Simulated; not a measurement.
input.yaml

```yaml
crystal:
  lattice:
    - [-2.7566197055, 3.3212980384, 2.4072787005]
    - [3.3212980384, -2.7566197055, 2.4072787005]
    - [5.5364301286, 5.5364301286, -1.3730692996]
  atoms:
    - { symbol: K, position: [0.0368319975, 0.9631680025, 0.0] }
    - { symbol: K, position: [0.7131680025, 0.2868319975, 0.5] }
hamiltonian:
  xc: revpbe
  pseudopotentials:
    kind: paw
    paw:
      K: "pseudopotentials/K.paw"
basis:
  ecutwfc: 420
  fft_grid_basis: typed
kpoints:
  mp_grid: { grid: [9, 9, 5], shift: [0, 0, 0] }
magnetization:
  spin_polarized: false
scf:
  occupations: { method: fermi_dirac, width: 0.1 }
  lower_state_search: "off"
output:
  stress: true
  write_density: true
  write_potential: true
  elf: true
  volumetric_format: npy
```

and its output:

```
Engine: dft, x86_64-unknown-linux-gnu
Pseudopotentials: kind: paw
Pseudopotential: K, paw, valence charge 9, recommended cutoff 420 eV (normal) 
Functional definition: revPBE
  parameter kappa = 1.245
  parameter beta = 0.06672455060314922
  exchange = pbe_x(kappa = kappa, mu = beta*pi^2/3)
  correlation = pbe_c(beta = beta)
Crystal: 2 atoms, lattice volume = 166.722 Å³
Basis set: ecut = 420 eV, 3275 PW (Γ)
Bands: 13, of which v1, the nominal top of the filled ones, is band 9 counted from 1 (8 counted from 0)
Symmetry: 4 space group operations
Space group: C2/c (ITA 15), of the structure as read, at distance tolerance 5.5e-5 Å
k-points: 115 of 405
Non-local potential: K, projectors of the file, l = 0: 3, l = 1: 2, l = 2: 2
PAW form: soft (Blöchl's): semilocal exchange-correlation on the pseudo side does not see the compensation charge
PAW frozen core: K, regenerated for the run's functional, and the local potential with it (the file was generated under x = pbe(κ = 0.804, μ = 0.2195149727645171), c = pbe(β = 0.06672455060314922))
PAW one-centre angular grid: K, 110 points (default); XC on 64 Gauss nodes
Initial density: superposition of atomic densities (neutral atoms: chi_scale 0, normalization atom), corrected by the library's trained network
Initial wavefunctions: pseudopotential atomic-orbital guess
Functional: x = revpbe(κ = 1.245, μ = 0.2195149727645171), c = pbe(β = 0.06672455060314922)
SCF iter   1: F=—  HF=-3081.786252 eV  |F-HF|=—  |Δ(HF+E_count)|=         —  Δρ=1.22e-3  dr2=1.48e-3  ethr=1.77e-3  ⟨swp⟩=6.4  Hψ=10044  notcnv=0
SCF iter   2: F=—  HF=-3081.786401 eV  |F-HF|=—  |Δ(HF+E_count)|=   1.49e-4  Δρ=6.97e-4  dr2=7.07e-4  ethr=8.24e-6  ⟨swp⟩=2.2  Hψ=2904  notcnv=0
SCF iter   3: F=—  HF=-3081.787101 eV  |F-HF|=—  |Δ(HF+E_count)|=   7.00e-4  Δρ=1.75e-4  dr2=9.41e-5  ethr=3.93e-6  ⟨swp⟩=2.9  Hψ=2706  notcnv=0
SCF iter   4: F=—  HF=-3081.787111 eV  |F-HF|=—  |Δ(HF+E_count)|=   9.77e-6  Δρ=7.51e-5  dr2=3.57e-5  ethr=5.23e-7  ⟨swp⟩=2.0  Hψ=2288  notcnv=0
SCF iter   5: F=—  HF=-3081.787120 eV  |F-HF|=—  |Δ(HF+E_count)|=   9.54e-6  Δρ=4.65e-5  dr2=3.41e-6  ethr=1.98e-7  ⟨swp⟩=1.8  Hψ=1618  notcnv=0
SCF iter   6: F=-3081.787121 eV  HF=-3081.787121 eV  |F-HF|=1.07e-7  |Δ(HF+E_count)|=   8.09e-7  Δρ=6.18e-6  dr2=6.54e-8  ethr=5.56e-10  ⟨swp⟩=6.8  Hψ=10780  notcnv=0
SCF 1 converged in 6 iterations: F = -3081.787121 eV  dr2 = 6.54e-8
SCF converged after 6 iterations
Free energy (F): -3081.787121 eV
Harris-Foulkes:  -3081.787121 eV  (|F-HF|=1.07e-7)
Internal energy: -3081.734472 eV  (E = F + TS)
E sigma→0 (E₀):  -3081.760797 eV
Entropy (-TS):   -0.052649 eV (-26.325 meV/atom)
Fermi energy:    1.394189 eV
--- Per-component energies (eV) ---
  E_band       = -294.578051
  E_kinetic    = 504.379057
  E_local      = -1564.115125  (includes V_loc(G=0)·N_el)
  E_nonlocal   = 24.429974
  E_hartree    = 561.921129
  E_xc         = -268.530572
  E_vxc        = -326.294575  (∫ρ·V_xc dr)
  E_paw        = -1568.623748  (= ΣΔE_a)
  E_vpaw       = -56.814874  (= ΣTr[D̂ρ^β])
  E_aug_tail   = -0.000007  (compensation charges beyond the density's cutoff)
  E_ewald      = -771.122989
  E_core_change = -0.072191  (= ΣΔE_core)
  E_smearing   = -0.052649  (= −TS)
  E_closure    = 0.000000  (closes the sum)
  Σ components = -3081.787121   (vs F -3081.787121, Δ=0.00e0)
--- Stress (GPa, compression-positive) ---
       -0.099277       0.046403      -0.002453
        0.046403      -0.099277      -0.002453
       -0.002453      -0.002453      -0.130974
  P = ⅓ Tr σ = -0.1098 GPa (-1.098 kbar)
--- Band table (eV; the first three rows and the last of 115) ---
  k-point 0: bands = ["-30.9120", "-30.9099", "-14.3765", "-14.3418", "-14.3405", "-14.3350", "-14.3349", "-14.3345", "-0.5913", "1.7587", "1.8998", "5.2755", "5.4247"]
  k-point 1: bands = ["-30.9118", "-30.9101", "-14.3725", "-14.3412", "-14.3400", "-14.3385", "-14.3355", "-14.3355", "-0.4839", "1.0186", "2.7230", "5.2216", "5.2688"]
  k-point 2: bands = ["-30.9113", "-30.9106", "-14.3621", "-14.3491", "-14.3394", "-14.3386", "-14.3373", "-14.3369", "-0.1672", "0.3426", "3.6411", "4.5212", "5.3020"]
  k-point 114: bands = ["-30.9099", "-30.9098", "-14.3735", "-14.3712", "-14.3475", "-14.3457", "-14.3440", "-14.3428", "1.4670", "1.8962", "2.2867", "2.6701", "4.2609"]
```

Timing: the revPBE equation of state behind this (2 atoms in its input) needed 3.8 s of wall time on 2 threads (processor not recorded). The program was a development build.
